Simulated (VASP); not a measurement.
Wanted: the native input for a VASP 6.6.1 run.

```yaml
Task: single point
Functional: PBE
Potentials_or_basis: VASP PAW PBE potentials, release 64 (Sn_d, O)
Cutoff: 520 eV
k_mesh: 9 × 9 × 1
Occupations: gaussian, width 0.01 eV
Spin: no spin polarisation
Dipole_correction: yes
Further_INCAR_settings: ALGO = Normal; EDIFF = 1e-07; NBANDS = 20
```

The structure of SnO2 lies in POSCAR:

```
SnO2
1.0
    3.1889330004      0.0000000000      0.0000000000
   -1.5944665002      2.7616969893      0.0000000000
    0.0000000000      0.0000000000     28.5336526072
Sn O
1 2
Direct
    0.0000000000      0.0000000000      0.3154170314
    0.3333333333      0.6666666667      0.3501534352
    0.6666666667      0.3333333333      0.2806806276
```

The cell was built by a generator and needn't be a form met in nature.

These files were run (other wordings do the same):

INCAR

```
PREC = Accurate ; ENCUT = 520
EDIFF = 1E-7 ; ISMEAR = 0
SIGMA = 0.01 ; LREAL = False
LASPH = True ; NELM = 100
ALGO = Normal ; ISIF = 2
LWAVE = False ; LCHARG = False
LDIPOL = True ; IDIPOL = 3
DIPOL = 0.5 0.5 0.315 ; GGA = PE
NBANDS = 20
```

KPOINTS

```
Automatic mesh
0
Gamma
  9 9 1
```

Potentials or basis: VASP PAW PBE potentials, release 64 (Sn_d, O).

Launch:

```console
$ cat potpaw_PBE.64/Sn_d/POTCAR potpaw_PBE.64/O/POTCAR > POTCAR
$ mpirun -np 1 vasp_std > vasp.out
```

It gave:

| Property | Result |
| --- | --- |
| Largest force | 0.594 eV/Å |
| Band gap on the k mesh | 2.86 eV, indirect (least direct gap 3.50 eV) |

Caveat: spin-orbit coupling is left out, which moves the levels of the heavy elements.

Run time: 60 s on 1 thread of Intel(R) Xeon(R) Platinum 8375C CPU @ 2.90GHz (Ice Lake), on a shared host, peak memory 0.35 GiB.
